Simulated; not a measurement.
The cell is La2AsN, ordered on the rocksalt lattice (R-3m) with 4 atoms a cell; cell and atoms were relaxed with r2SCAN. The symmetry is R-3m (No. 166, trigonal); a = 4.028 Å, c = 20.213 Å in the conventional setting, 23.67 Å³ an atom. N is surrounded by 6 La at 2.74 Å; As is surrounded by 6 La at 3.02 Å; La is surrounded by 3 N at 2.74 Å and 3 As at 3.02 Å.

```cif
data_structure
_symmetry_space_group_name_H-M 'P 1'
_symmetry_Int_Tables_number 1
_cell_length_a 7.1277
_cell_length_b 7.1277
_cell_length_c 7.1277
_cell_angle_alpha 32.829
_cell_angle_beta 32.829
_cell_angle_gamma 32.829
_cell_volume 94.69
loop_
_atom_site_label
_atom_site_type_symbol
_atom_site_fract_x
_atom_site_fract_y
_atom_site_fract_z
_atom_site_occupancy
N1 N 0.00000 0.00000 0.00000 1
As1 As 0.50000 0.50000 0.50000 1
La1 La 0.26163 0.26163 0.26163 1
La2 La 0.73837 0.73837 0.73837 1
```

The questions ask for values computed with an electronic-structure code on this geometry. Values at 0 K without nuclear motion; no magnetic order is allowed, and the phase may be a hypothetical one.

Q: What gap does PBE give, and where are the band edges?

A: PBE gives no gap: the lowest nominally empty band dips 0.28 eV below the top of the last filled one (its bottom at F, the top at Γ), so the cell is a metal or semimetal at this level.

Q: How does the gap change from PBE to PBE+SOC (8×8×8)?

A: PBE+SOC gives no gap: the lowest nominally empty band dips 0.32 eV below the top of the last filled one (its bottom at F, the top at Γ), so the cell is a metal or semimetal at this level.

Q: What does r2SCAN give for the gap (8×8×8 mesh)?

A: r2SCAN gives no gap: the lowest nominally empty band dips 0.16 eV below the top of the last filled one (its bottom at F, the top at Γ), so the cell is a metal or semimetal at this level.

Only the levels marked +SOC include spin-orbit coupling.

Timing: 5 timed runs behind this (inputs of 4 atoms) took 8.2 to 49 s of wall time each (median 31 s), on 2 threads of Arm Neoverse V1. Among them: PBE band structure, 8.2 s; r2SCAN single point, 18 s; PBE relaxation, 31 s; r2SCAN relaxation, 41 s. Launch command: `dft run input.yaml --threads 2 --pin off --max-ram 2211MiB --backend cpu --events-out ev --progress --plain --runs-dir out`. The times give a sense of scale, and aren't a controlled comparison. The hosts were shared with other jobs. The program was a development build.
